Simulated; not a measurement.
A run on MoSSe as a Janus 1T monolayer left the output below. The cell was relaxed beforehand with r2SCAN.

The cell:
```xyz
3
Lattice="3.2525 0.0000 0.0000 -1.6263 2.8168 0.0000 0.0000 0.0000 30.2914" Properties=species:S:1:pos:R:3 pbc="T T F"
Mo    0.0000    0.0000    9.0759
S     0.0000    1.8779   10.5880
Se    1.6263    0.9389    7.3361
```
The sheet repeats along a and b alone.

What the program printed (shortened):
```
scf.n_extra_bands = 4 over 18 filled bands (N_el = 36.0): the run solves 22 bands
Pseudopotential: Mo, paw, valence charge 14, recommended cutoff 420 eV (normal)
Pseudopotential: S, paw, valence charge 6, recommended cutoff 420 eV (normal)
Pseudopotential: Se, paw, valence charge 16, recommended cutoff 420 eV (normal)
Functional definition: PBE0
Crystal: 3 atoms, lattice volume = 277.520 Å³
Basis set: ecut = 420 eV, 5537 PW (Γ)
Bands: 22, of which v1, the nominal top of the filled ones, is band 18 counted from 1 (17 counted from 0)
Symmetry: 6 space group operations
Space group: P3m1 (ITA 156)
k-points: 7 of 36 (time reversal used)
[warm-up without exact exchange]
SCF 1 converged in 13 iterations: F = -11328.760113 eV  dr2 = 9.38e-10
[exact exchange on]
Exchange kernel: α = 0.2500, full range, Wigner–Seitz truncation, v(0) = 15521.4430 eV·Å³, q-mesh 6×6×1
preconditioner: auto → none  [σ=0.020 eV  ℏωp=9.5 eV]
SCF 2 converged in 9 iterations: F = -11332.149866 eV  dr2 = 1.50e-8
hybrid outer 1: dexx = +1.046e-2 eV, tail = 1.19e-2 eV
SCF 3 converged in 10 iterations: F = -11332.163762 eV  dr2 = 1.30e-10
hybrid outer 2: dexx = +7.449e-3 eV, tail = 1.25e-1 eV, Δε = 3.79e-2 eV, ΔF = 1.60e-1 eV/Å
SCF 4 stopped early in 6 iterations: F = -11332.191388 eV  dr2 = 9.63e-5
hybrid outer 3: dexx = +8.435e-3 eV, tail = inf eV, Δε = 4.42e-1 eV, ΔF = 1.59e-1 eV/Å
SCF 5 converged in 13 iterations: F = -11332.191548 eV  dr2 = 2.34e-11
hybrid outer 4: dexx = +5.328e-5 eV, tail = inf eV, Δε = 1.07e-2 eV, ΔF = 1.35e-2 eV/Å
SCF 6 converged in 5 iterations: F = -11332.191548 eV  dr2 = 1.15e-11
hybrid outer 5: dexx = +1.017e-9 eV, tail = 1.57e-10 eV, Δε = 4.19e-5 eV, ΔF = 5.63e-5 eV/Å
Free energy (F): -11332.191548 eV
Fermi energy:    -4.780751 eV
--- Per-component energies (eV) ---
  E_band       = -1201.048495
  E_kinetic    = 663.526733
  E_local      = -81198.332476
  E_nonlocal   = -426.463863
  E_hartree    = 40099.844022
  E_xc         = -296.561375
  E_vxc        = -319.954628
  E_exx        = -135.843988
  E_paw        = -5665.891316
  E_vpaw       = 152.176325
  E_ewald      = 35629.146063
  E_core_change = -1.614791
--- Forces (eV/Å), atoms counted from 1 ---
  atom   1  Mo      0.00000      0.00000    -0.30092
  atom   2  S       0.00000      0.00000    -0.20002
  atom   3  Se      0.00000      0.00000      0.50094
--- 2D stress c σ (N/m, compression-positive) ---
       -1.992376       0.000000       0.000000
        0.000000      -1.992376       0.000000
        0.000000       0.000000       0.000000
  P = ½ c Tr σ = -1.9924 N/m
--- Band table (eV; the first three rows and the last of 7) ---
  k-point 0: bands = […, -9.7196, -9.7196, -9.0017, -6.4147, -6.4147, -6.3599, -5.1054, -5.1054, -0.7132, -0.7132]
  k-point 1: bands = […, -10.8669, -9.5308, -8.7312, -8.0592, -7.2858, -6.5748, -4.2335, -3.8270, -1.8399, -0.9413]
  k-point 2: bands = […, -11.4170, -10.6149, -9.6951, -8.7538, -7.4244, -7.3237, -3.5023, -3.5006, -1.0234, -0.8197]
  k-point 6: bands = […, -11.6670, -11.6033, -9.8515, -9.8393, -9.7504, -4.1703, -4.1391, -3.7932, -1.0203, -0.9269]
```

Task: Which of these blocks stood in the input: relax, gw, phonons, dielectric, magnetization (spin_orbit)?

Result: None of them. A single point prints forces and stress when the output block asks for them.

Task: Which k mesh was typed?

Result: 6×6×1, Γ-centred.

Task: How were the bands filled?

Result: With smearing of width σ = 0.02 eV (Fermi-Dirac in this run).

PBE0 gives no gap: the lowest nominally empty band dips 0.94 eV below the top of the last filled one (its bottom at Γ, the top at K), so the cell is a metal or semimetal at this level. (Only one starting filling was tried, which a hybrid may keep.)

No spin polarisation and no zero-point or thermal motion; the cell was built from a prototype and may be hypothetical.

The runs are scalar-relativistic, without spin-orbit coupling.

Where bands overlap, v1 and c1 are numbered by the electron count and aren't everywhere filled or empty.

The meshes of the hybrids are coarse, so their gaps aren't converged to the digits shown.
